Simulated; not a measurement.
CdSe on the sites of TlCl (No. 63): a relaxation of cell and atoms in a PAW code (PBEsol). It starts from a supercell of the PBEsol minimum, slightly strained and with each coordinate displaced at random by about 0.06 Å.

```yaml
crystal:
  lattice:
    - [1.9393096479, -6.5406679012, 0.0197774108]
    - [1.9984302052, 6.5582031983, -0.0082781892]
    - [0.0233231975, -0.0168777214, 7.7177153573]
  atoms:
    - { symbol: Cd, position: [0.338724826, 0.6714610252, 0.3899481265] }
    - { symbol: Cd, position: [0.6572731536, 0.3330703018, 0.1100780509] }
    - { symbol: Se, position: [0.8685017984, 0.1134738842, 0.1242054509] }
    - { symbol: Se, position: [0.127644984, 0.8704775515, 0.3743749552] }
    - { symbol: Cd, position: [0.3303645635, 0.6507268968, 0.8662903422] }
    - { symbol: Cd, position: [0.6737695907, 0.3543727286, 0.6170450032] }
    - { symbol: Se, position: [0.8888671645, 0.1310603052, 0.6138051613] }
    - { symbol: Se, position: [0.1239038459, 0.8864836329, 0.8733857457] }
kpoints:
  mp_grid: { grid: [6, 6, 2] }
hamiltonian:
  xc: pbesol
scf:
  occupations: { method: fermi_dirac, width: 0.05 }
relax:
  f_tol: 0.01
  cell: {}
  max_steps: 120
output:
  write_density: true
  write_potential: true
  elf: true
  volumetric_format: npy
```

The trajectory has 16 recorded frames, each with positions in Å and forces in eV/Å. The last, and any step after a large change of cell, is solved on a basis re-selected at its cell; pressure is positive in compression.

Step 1: energy 0.0 meV/atom from step 1, largest force component 0.704 eV/Å, pressure -1.38 GPa
```xyz
8
Lattice="1.9393 -6.5407 0.0198 1.9984 6.5582 -0.0083 0.0233 -0.0169 7.7177" Properties=species:S:1:pos:R:3:forces:R:3 pbc="T T T"
Cd    2.0079    2.1815    3.0106    0.0198   -0.0239   -0.7043
Cd    1.9428   -2.1165    0.8598    0.1055   -0.3396    0.2056
Se    1.9140   -4.9385    0.9748   -0.2636    0.5502   -0.2169
Se    1.9959    4.8676    2.8846   -0.0573   -0.0279   -0.1569
Cd    1.9613    2.0922    6.6869    0.1001    0.2023    0.3881
Cd    2.0292   -2.0933    4.7726   -0.1868   -0.1296    0.1745
Se    2.0000   -4.9646    4.7537    0.2317    0.2372    0.5033
Se    2.0322    4.9886    6.7357    0.0506   -0.4686   -0.1933
```

Step 2: energy -14.3 meV/atom from step 1, largest force component 0.657 eV/Å, pressure +2.18 GPa
```xyz
8
Lattice="1.8855 -6.5613 0.0176 1.9218 6.5726 -0.0155 0.0038 -0.0196 7.8316" Properties=species:S:1:pos:R:3:forces:R:3 pbc="T T T"
Cd    1.9539    2.1810    2.8882   -0.0784   -0.2131    0.3406
Cd    1.8928   -2.2188    0.9220    0.0204    0.5394    0.1176
Se    1.8194   -4.8432    0.9176   -0.1229   -0.6575    0.4632
Se    1.8612    4.8589    2.8828   -0.1304    0.2512   -0.0691
Cd    1.9236    2.1695    6.9022   -0.0879   -0.2907   -0.5838
Cd    1.8829   -2.1361    4.8510    0.0042    0.0074    0.0090
Se    2.0061   -4.8398    4.9235    0.2467   -0.1764   -0.2833
Se    1.9425    4.8097    6.8059    0.1483    0.5396    0.0059
```

Step 3: energy -43.7 meV/atom from step 1, largest force component 0.257 eV/Å, pressure +0.12 GPa
```xyz
8
Lattice="1.8825 -6.5453 0.0135 2.0249 6.5880 -0.0032 0.0204 -0.0098 7.8313" Properties=species:S:1:pos:R:3:forces:R:3 pbc="T T T"
Cd    2.0264    2.1755    2.9184    0.0509   -0.0085   -0.0474
Cd    1.9186   -2.1308    0.9541   -0.0049    0.1072    0.0090
Se    1.7053   -4.8364    0.9548   -0.0590   -0.2484    0.0027
Se    1.8193    4.9006    2.8954   -0.2418    0.1344    0.0310
Cd    2.0034    2.1617    6.8417    0.0205   -0.0554   -0.0164
Cd    1.9138   -2.1373    4.8668   -0.0078    0.0772   -0.0005
Se    2.2183   -4.8529    4.8687   -0.0146   -0.2202    0.0525
Se    2.1447    4.8658    6.8248    0.2568    0.2139   -0.0310
```

Step 4: energy -51.3 meV/atom from step 1, largest force component 0.375 eV/Å, pressure +0.23 GPa
```xyz
8
Lattice="1.8552 -6.5002 0.0132 2.1174 6.5787 0.0001 0.0266 -0.0077 7.7314" Properties=species:S:1:pos:R:3:forces:R:3 pbc="T T T"
Cd    2.0809    2.1795    2.8771    0.1513    0.1291   -0.2080
Cd    1.9256   -2.0887    0.9601   -0.0906   -0.0791   -0.0800
Se    1.6138   -4.8578    0.9531    0.1305   -0.0370   -0.1672
Se    1.7509    4.9501    2.8659   -0.0622    0.0580    0.0789
Cd    2.0646    2.1789    6.7333    0.1467    0.0834    0.2001
Cd    1.9166   -2.1264    4.8165    0.0249    0.0213   -0.0365
Se    2.3491   -4.8722    4.7908   -0.3750   -0.2024    0.1839
Se    2.3350    4.9341    6.7430    0.0743    0.0266    0.0287
```

Step 5: energy -59.2 meV/atom from step 1, largest force component 0.061 eV/Å, pressure -0.34 GPa
```xyz
8
Lattice="1.6314 -6.5621 0.0903 2.3549 6.7793 -0.0877 0.0057 -0.1044 7.6629" Properties=species:S:1:pos:R:3:forces:R:3 pbc="T T T"
Cd    2.2453    2.2966    2.7839   -0.0205    0.0135    0.0569
Cd    1.7757   -2.1323    0.9911   -0.0080   -0.0270    0.0199
Se    1.6006   -4.9036    0.9458    0.0003    0.0215    0.0176
Se    1.7707    5.0795    2.8234    0.0098   -0.0369    0.0084
Cd    2.2069    2.2656    6.6296    0.0331    0.0071   -0.0239
Cd    1.7630   -2.1954    4.8122   -0.0143   -0.0220    0.0041
Se    2.2219   -4.9645    4.7837    0.0605    0.0563   -0.0464
Se    2.4250    5.0247    6.6555   -0.0608   -0.0125   -0.0365
```

**Question.** Estimate where the relaxation ends.

**Answer.**
Step 6: energy -67.8 meV/atom from step 1, largest force component 0.117 eV/Å, pressure +0.09 GPa
```xyz
8
Lattice="1.3418 -6.4315 0.0426 2.6257 6.8172 -0.0520 -0.0185 -0.0542 7.5981" Properties=species:S:1:pos:R:3:forces:R:3 pbc="T T T"
Cd    2.4219    2.3672    2.7896   -0.0002   -0.0514    0.0231
Cd    1.5635   -2.0134    0.9482   -0.0096    0.0532    0.0179
Se    1.5690   -4.7724    0.9328   -0.0515   -0.0440    0.0077
Se    1.8568    5.1237    2.8104   -0.0300    0.0389   -0.0271
Cd    2.3864    2.3527    6.5873    0.0139   -0.0614   -0.0244
Cd    1.5491   -2.0353    4.7412   -0.0338    0.0380    0.0088
Se    2.0827   -4.7875    4.7206    0.1167   -0.0211   -0.0123
Se    2.4086    5.1105    6.5902   -0.0055    0.0479    0.0064
```

Step 7: energy -72.3 meV/atom from step 1, largest force component 0.220 eV/Å, pressure 0.00 GPa
```xyz
8
Lattice="1.1151 -6.3383 0.0782 2.8612 6.8627 -0.0902 -0.0240 -0.0967 7.6137" Properties=species:S:1:pos:R:3:forces:R:3 pbc="T T T"
Cd    2.6038    2.4179    2.7538   -0.1016   -0.1043    0.1631
Cd    1.3955   -1.9655    0.9791    0.0304    0.1250    0.0570
Se    1.5084   -4.7083    0.9263    0.0407   -0.0774    0.1205
Se    1.8462    5.1470    2.8072    0.1976    0.0015   -0.0218
Cd    2.5609    2.4043    6.5800   -0.0791   -0.1603   -0.1695
Cd    1.3746   -1.9917    4.7756    0.0107    0.0263   -0.0116
Se    2.0491   -4.7182    4.7484    0.1210    0.1080   -0.0952
Se    2.5132    5.1473    6.6010   -0.2197    0.0811   -0.0425
```

Step 8: energy -82.5 meV/atom from step 1, largest force component 0.258 eV/Å, pressure +0.01 GPa
```xyz
8
Lattice="1.0043 -6.0722 0.0426 2.9460 6.6551 -0.0447 -0.0055 -0.0478 7.7239" Properties=species:S:1:pos:R:3:forces:R:3 pbc="T T T"
Cd    2.6467    2.3096    2.8125   -0.0802   -0.1270    0.1871
Cd    1.3298   -1.8045    0.9733   -0.0061    0.1362    0.0117
Se    1.4552   -4.5675    0.9219    0.1616    0.1037    0.1814
Se    1.8945    5.0475    2.8468    0.2580   -0.0939   -0.0085
Cd    2.6173    2.3330    6.7192   -0.0466   -0.1261   -0.1796
Cd    1.3147   -1.7646    4.8210   -0.0078    0.0517    0.0236
Se    2.0182   -4.4888    4.8288   -0.0374    0.1457   -0.1530
Se    2.5452    5.0959    6.7253   -0.2414   -0.0903   -0.0628
```

Step 9: energy -104.8 meV/atom from step 1, largest force component 0.263 eV/Å, pressure +0.49 GPa
```xyz
8
Lattice="0.8644 -5.7824 -0.0197 3.0570 6.4402 0.0212 0.0004 0.0290 7.8417" Properties=species:S:1:pos:R:3:forces:R:3 pbc="T T T"
Cd    2.7081    2.1812    2.9033    0.0258   -0.1574    0.0786
Cd    1.2405   -1.5535    0.9474   -0.0882    0.2630   -0.0476
Se    1.4482   -4.2842    0.9225    0.0750   -0.0394    0.0596
Se    2.0217    4.9062    2.9147    0.2528   -0.1049    0.0230
Cd    2.6869    2.2239    6.8488    0.0922   -0.2406   -0.0105
Cd    1.2297   -1.4773    4.8669   -0.0776    0.1437    0.0270
Se    1.9011   -4.1904    4.8748   -0.2071    0.0647   -0.1255
Se    2.4930    4.9599    6.8526   -0.0729    0.0710   -0.0046
```

Step 10: energy -124.4 meV/atom from step 1, largest force component 0.170 eV/Å, pressure +0.34 GPa
```xyz
8
Lattice="0.9033 -5.5710 -0.0566 3.0407 6.2117 0.0643 0.0120 0.0769 7.9590" Properties=species:S:1:pos:R:3:forces:R:3 pbc="T T T"
Cd    2.7274    1.9749    2.9757    0.0193   -0.0546    0.0415
Cd    1.2527   -1.3241    0.9331   -0.0472    0.0930   -0.0037
Se    1.5075   -4.1008    0.9292    0.0375    0.1535   -0.0494
Se    2.1134    4.7102    2.9814    0.0987   -0.1163    0.0851
Cd    2.7162    2.0274    6.9698    0.0486   -0.0593    0.0253
Cd    1.2360   -1.2382    4.9340   -0.0024    0.0378   -0.0705
Se    1.8656   -3.9809    4.9205   -0.1403    0.1159   -0.0672
Se    2.4466    4.8178    6.9775   -0.0142   -0.1700    0.0389
```

Step 11: energy -129.0 meV/atom from step 1, largest force component 0.036 eV/Å, pressure -0.27 GPa
```xyz
8
Lattice="0.9094 -5.5864 0.0006 3.0170 6.2180 0.0007 -0.0002 0.0057 7.9712" Properties=species:S:1:pos:R:3:forces:R:3 pbc="T T T"
Cd    2.7199    1.8847    2.9611    0.0035   -0.0110    0.0027
Cd    1.2219   -1.2450    0.9627   -0.0104    0.0104    0.0013
Se    1.6039   -4.0459    0.9660   -0.0361    0.0065   -0.0027
Se    2.1955    4.6625    2.9590   -0.0237   -0.0171    0.0037
Cd    2.7139    1.8862    6.9480    0.0148   -0.0124    0.0001
Cd    1.2157   -1.2400    4.9497   -0.0008    0.0075   -0.0024
Se    1.7346   -4.0212    4.9534    0.0212    0.0165   -0.0122
Se    2.3415    4.6864    6.9441    0.0313   -0.0004    0.0095
```

Step 12: energy -129.8 meV/atom from step 1, largest force component 0.018 eV/Å, pressure +0.04 GPa
```xyz
8
Lattice="0.9092 -5.5611 0.0021 3.0333 6.1976 -0.0016 -0.0017 0.0035 7.9692" Properties=species:S:1:pos:R:3:forces:R:3 pbc="T T T"
Cd    2.7381    1.8726    2.9487    0.0062   -0.0004   -0.0032
Cd    1.2237   -1.2290    0.9744    0.0064    0.0025    0.0062
Se    1.5479   -4.0300    0.9515    0.0016    0.0035    0.0152
Se    2.1567    4.6322    2.9726   -0.0014    0.0016   -0.0180
Cd    2.7275    1.8731    6.9336   -0.0053   -0.0014   -0.0047
Cd    1.2128   -1.2274    4.9593   -0.0056   -0.0007    0.0032
Se    1.7953   -3.9873    4.9358   -0.0002   -0.0010    0.0171
Se    2.4031    4.6745    6.9569   -0.0017   -0.0041   -0.0159
```

Step 13: energy -129.8 meV/atom from step 1, largest force component 0.002 eV/Å, pressure -0.01 GPa
```xyz
8
Lattice="0.9098 -5.5646 0.0024 3.0351 6.2014 -0.0018 -0.0015 0.0032 7.9659" Properties=species:S:1:pos:R:3:forces:R:3 pbc="T T T"
Cd    2.7415    1.8734    2.9548    0.0016    0.0007   -0.0004
Cd    1.2245   -1.2282    0.9672    0.0014    0.0007    0.0004
Se    1.5482   -4.0314    0.9590    0.0000    0.0003    0.0016
Se    2.1557    4.6349    2.9629   -0.0003   -0.0004   -0.0012
Cd    2.7295    1.8728    6.9378   -0.0017   -0.0009   -0.0007
Cd    1.2123   -1.2287    4.9502   -0.0013   -0.0005    0.0002
Se    1.7982   -3.9900    4.9420    0.0003   -0.0001    0.0017
Se    2.4058    4.6760    6.9460   -0.0001    0.0002   -0.0017
```

Step 14: energy -130.0 meV/atom from step 1, largest force component 0.002 eV/Å, pressure +0.02 GPa
```xyz
8
Lattice="0.9098 -5.5646 0.0024 3.0351 6.2014 -0.0018 -0.0015 0.0032 7.9659" Properties=species:S:1:pos:R:3:forces:R:3 pbc="T T T"
Cd    2.7415    1.8734    2.9548    0.0016    0.0007   -0.0004
Cd    1.2245   -1.2282    0.9672    0.0015    0.0007    0.0004
Se    1.5482   -4.0314    0.9590   -0.0002    0.0003    0.0017
Se    2.1557    4.6349    2.9629   -0.0004   -0.0004   -0.0013
Cd    2.7295    1.8728    6.9378   -0.0018   -0.0008   -0.0007
Cd    1.2123   -1.2287    4.9502   -0.0014   -0.0005    0.0002
Se    1.7982   -3.9900    4.9420    0.0005   -0.0002    0.0018
Se    2.4058    4.6760    6.9460    0.0001    0.0002   -0.0018
```

Step 15: energy -130.0 meV/atom from step 1, largest force component 0.002 eV/Å, pressure 0.00 GPa
```xyz
8
Lattice="0.9051 -5.5677 0.0024 3.0444 6.2088 -0.0019 -0.0016 0.0032 7.9586" Properties=species:S:1:pos:R:3:forces:R:3 pbc="T T T"
Cd    2.7471    1.8777    2.9530    0.0001   -0.0005    0.0000
Cd    1.2252   -1.2275    0.9654    0.0003   -0.0007    0.0002
Se    1.5417   -4.0337    0.9585    0.0017    0.0008    0.0006
Se    2.1585    4.6392    2.9599    0.0016    0.0005   -0.0008
Cd    2.7334    1.8763    6.9323   -0.0003    0.0007   -0.0001
Cd    1.2114   -1.2288    4.9447   -0.0001    0.0005   -0.0001
Se    1.8001   -3.9903    4.9378   -0.0017   -0.0006    0.0006
Se    2.4168    4.6826    6.9392   -0.0017   -0.0008   -0.0004
```

Step 16: energy -130.0 meV/atom from step 1, largest force component 0.002 eV/Å, pressure -0.01 GPa
```xyz
8
Lattice="0.9051 -5.5677 0.0024 3.0444 6.2088 -0.0019 -0.0016 0.0032 7.9586" Properties=species:S:1:pos:R:3:forces:R:3 pbc="T T T"
Cd    2.7471    1.8777    2.9530    0.0001   -0.0005    0.0000
Cd    1.2252   -1.2275    0.9654    0.0003   -0.0007    0.0002
Se    1.5417   -4.0337    0.9585    0.0017    0.0008    0.0006
Se    2.1585    4.6392    2.9599    0.0015    0.0005   -0.0008
Cd    2.7334    1.8763    6.9323   -0.0003    0.0007   -0.0001
Cd    1.2114   -1.2288    4.9447   -0.0001    0.0005   -0.0001
Se    1.8001   -3.9903    4.9378   -0.0017   -0.0005    0.0006
Se    2.4168    4.6826    6.9392   -0.0016   -0.0008   -0.0004
```

In 14 steps the volume changed by -9.8 %; between the first SCF and the last, each on a basis chosen for its cell, the energy fell by 130 meV an atom. Final cell: the symmetry is Pnma (No. 62, orthorhombic); conventional cell a = 7.959 Å, b = 5.641 Å, c = 4.001 Å, 22.45 Å³ an atom. Around Cd lie 6 Se at 2.73–2.93 Å; around Se lie 6 Cd at 2.73–2.93 Å.

Command: `dft run input.yaml --threads 2 --pin off --max-ram 2211MiB --backend cpu --events-out ev --progress --plain --runs-dir out`. Wall time 9 min on 2 threads of Arm Neoverse V2 (shared host); peak host memory 1 GiB.

The calculation is spin-unpolarised, and the structure need not be a phase that has been made.
